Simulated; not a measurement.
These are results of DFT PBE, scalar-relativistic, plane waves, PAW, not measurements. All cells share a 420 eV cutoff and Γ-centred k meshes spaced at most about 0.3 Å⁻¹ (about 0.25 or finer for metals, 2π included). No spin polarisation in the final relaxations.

All energies are static (0 K, no zero-point motion). All come from trial cells, and lower structures may exist.

Question: Which of these relaxed structures of ZnCd3Te4 is the lowest in energy?
A.

```cif
data_structure
_symmetry_space_group_name_H-M 'P4/mmm'
_symmetry_Int_Tables_number 123
_cell_length_a 4.2828
_cell_length_b 4.2828
_cell_length_c 12.0665
_cell_angle_alpha 90.000
_cell_angle_beta 90.000
_cell_angle_gamma 90.000
_cell_volume 221.33
loop_
_atom_site_label
_atom_site_type_symbol
_atom_site_symmetry_multiplicity
_atom_site_Wyckoff_symbol
_atom_site_fract_x
_atom_site_fract_y
_atom_site_fract_z
_atom_site_occupancy
Zn1 Zn 1 d 0.50000 0.50000 0.50000 1
Cd1 Cd 2 g 0.00000 0.00000 0.74775 1
Cd2 Cd 1 c 0.50000 0.50000 0.00000 1
Te1 Te 1 b 0.00000 0.00000 0.50000 1
Te2 Te 2 h 0.50000 0.50000 0.26218 1
Te3 Te 1 a 0.00000 0.00000 0.00000 1
```

B.

```cif
data_structure
_symmetry_space_group_name_H-M 'P-43m'
_symmetry_Int_Tables_number 215
_cell_length_a 6.5074
_cell_length_b 6.5074
_cell_length_c 6.5074
_cell_angle_alpha 90.000
_cell_angle_beta 90.000
_cell_angle_gamma 90.000
_cell_volume 275.56
loop_
_atom_site_label
_atom_site_type_symbol
_atom_site_symmetry_multiplicity
_atom_site_Wyckoff_symbol
_atom_site_fract_x
_atom_site_fract_y
_atom_site_fract_z
_atom_site_occupancy
Zn1 Zn 1 b 0.50000 0.50000 0.50000 1
Cd1 Cd 3 d 0.50000 0.00000 0.00000 1
Te1 Te 4 e 0.73967 0.26033 0.73967 1
```

C.

```cif
data_structure
_symmetry_space_group_name_H-M 'Cmmm'
_symmetry_Int_Tables_number 65
_cell_length_a 8.6839
_cell_length_b 12.1347
_cell_length_c 4.2903
_cell_angle_alpha 90.000
_cell_angle_beta 90.000
_cell_angle_gamma 90.000
_cell_volume 452.09
loop_
_atom_site_label
_atom_site_type_symbol
_atom_site_symmetry_multiplicity
_atom_site_Wyckoff_symbol
_atom_site_fract_x
_atom_site_fract_y
_atom_site_fract_z
_atom_site_occupancy
Zn1 Zn 2 b 0.50000 0.00000 0.00000 1
Cd1 Cd 2 a 0.00000 0.00000 0.00000 1
Cd2 Cd 4 f 0.25000 0.25000 0.50000 1
Te1 Te 4 i 0.50000 0.78173 0.00000 1
Te2 Te 4 h 0.76519 0.00000 0.50000 1
```

Answer: B. It has Zn and Cd ordered on zinc blende sites, space group P-43m (No. 215); the next, C, with Zn and Cd ordered on rock salt sites, space group Cmmm (No. 65), lies 200 meV/atom higher. Counting Te atoms around Cd and Zn (those within 1.25 times the shortest such distance or 1.15 times the sum of covalent radii; a plus sign parts nearer from farther groups; a slash parts the counts of unlike sites), the lowest has Zn 4, Cd 4 and the next has Zn 2+4, Cd 4+2/6.

These runs have no spin–orbit coupling, which can matter for Te. Cells relaxed within their symmetry can be saddle points. Some candidate types were left out of the draw beforehand, so a known form may be missing.

Timing: 3 of the runs behind this (PBE cell relaxation; inputs of 8 atoms) took 1.7 to 28 min of wall time each, on one thread of Intel Xeon at 2.7 GHz. Launch command: `dft run input.yaml --threads 1 --pin off --max-ram 2560MiB --backend cpu --events-out ev --progress --plain --runs-dir out`. The hosts were shared, and the program was a development build.
